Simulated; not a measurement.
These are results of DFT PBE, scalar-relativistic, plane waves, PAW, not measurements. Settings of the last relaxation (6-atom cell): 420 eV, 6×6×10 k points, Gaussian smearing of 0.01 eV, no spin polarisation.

Energies over the elements count from the elements' standard structures at the same level, with no fitted energy shifts. The references include grey tin.

Question: Give a relaxed trial structure of an orthorhombic narrow-gap semiconductor with formula SnPb2Se3, with a gap near 0.4 eV, a formation energy near −0.52 eV/atom and a density near 7.22 g/cm³, in a cell of 6 atoms.

Answer: SnPb2Se3, space group Imm2 (No. 44). Around Sn lie 1 Se at 2.86 Å, 4 Se at 3.05 Å and 1 Se at 3.35 Å; around Pb lie 6 Se at 3.02–3.19 Å; Se on a site of symmetry m is surrounded by 4 Pb at 3.02–3.19 Å and 2 Sn at 3.05 Å; Se on a site of symmetry mm2 has 1 Sn at 2.86 Å, 4 Pb at 3.10 Å and 1 Sn at 3.35 Å.

```
Sn Pb Se
1.0
    -2.18038    6.54273    3.10461
     2.18038   -6.54273    3.10461
     2.18038    6.54273   -3.10461
Sn Pb Se
1 2 3
Direct
  0.48308 0.98308 0.50000
  0.15960 0.99149 0.16811
  0.82338 0.99149 0.83189
  0.66825 0.50570 0.16255
  0.34316 0.50570 0.83745
  0.02296 0.52296 0.50000
```

The volume per atom is 29.53 Å³. The density is 7.22 g/cm³. The formation energy is −0.519 eV/atom and the gap on the 6×6×10 mesh of the 6-atom cell is 0.35 eV.

The cell was found from a structure generator's guess, not taken from experiment. The answer needn't be unique; the calculation gave this one.

These runs have no spin–orbit coupling, which can matter for Pb. Kohn–Sham gaps at this level usually fall short of measured ones. The missing spin–orbit coupling can work the other way here. The reference form of Se is held partly by dispersion forces, which this level lacks. Small gaps are read on the mesh alone, and bands can cross between its points. This cell was reached by moving the atoms of another relaxed cell at random and relaxing again, last within the group found; it had no such test of its own.

Wall time of the runs with 6 atoms in the input, where recorded: PBE single point, 11 s; PBE cell relaxation, 5.4 min. They ran on 4 threads of AMD EPYC 7R43 (Zen 3). Launch command: `dft run input.yaml --threads 4 --pin off --max-ram 8192MiB --backend cpu --events-out ev --progress --plain --runs-dir out`. The times give a sense of scale, and aren't a controlled comparison. The hosts were shared, so the times are rough. The program was a development build.
